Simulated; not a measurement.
# TaSeS and its competing phases

All numbers below come from DFT PBE, scalar-relativistic, plane waves, PAW. All cells share a 420 eV cutoff and Γ-centred k meshes spaced at most about 0.3 Å⁻¹ (about 0.25 or finer for metals, 2π included). No spin polarisation.

Formation energies are uncorrected and refer to the elements' standard structures at the same level.

Temperature and zero-point effects are left out. For metals, differences of a few meV/atom aren't resolved. Weakly bound directions are ill-defined at this level, which has no dispersion term (TaS2 R3m, TaSe2 P6_3/mmc). These runs have no spin–orbit coupling, which can matter for Ta. In TaSeS p3m1, TaS2 R3m an odd number of electrons in the primitive cell allows no gap without spin; a larger cell or a magnetic state could open one. A magnetic state wasn't ruled out in cells without spin, among them TaSeS p3m1. The reference forms of S and Se are held partly by dispersion forces, which this level lacks.

The competitors are the elements and 14 reference phases of this chemical system (from databases or known types, among them Ta27S50, Ta2S, Ta2Se, Ta2Se3, Ta3S2, Ta5S8, Ta6S, Ta7S12), relaxed at the same level; other known phases may be missing.

The candidate was reached from: Janus sheet of the YS2 type. This is a two-dimensional sheet: the third axis spans vacuum and isn't periodic.

```xyz
3
Lattice="3.4402 0.0000 0.0000 -1.7201 2.9793 0.0000 0.0000 0.0000 29.7852" Properties=species:S:1:pos:R:3 pbc="T T F"
Ta    0.0000    0.0000    8.4002
Se    1.7201    0.9931   10.0952
S     0.0000    1.9862    6.9147
```

Task: Into what would it decompose?

Result: Its formation energy is -0.914 eV/atom. The lowest competing mixture at this composition is this:

| phase | space group | source | share of atoms | ΔE_f (eV/atom) |
| --- | --- | --- | --- | --- |
| TaS2 | R3m (No. 160) | Materials Project | 0.5000 | -1.065 |
| TaSe2 | P6_3/mmc (No. 194) | Materials Project | 0.5000 | -0.821 |

The mixture lies at -0.943 eV/atom, and the candidate lies 29 meV/atom above it. The rivals are bulk phases, so the margin includes the cost of making a free sheet. Checks: no imaginary mode at Γ (other wave vectors untested).
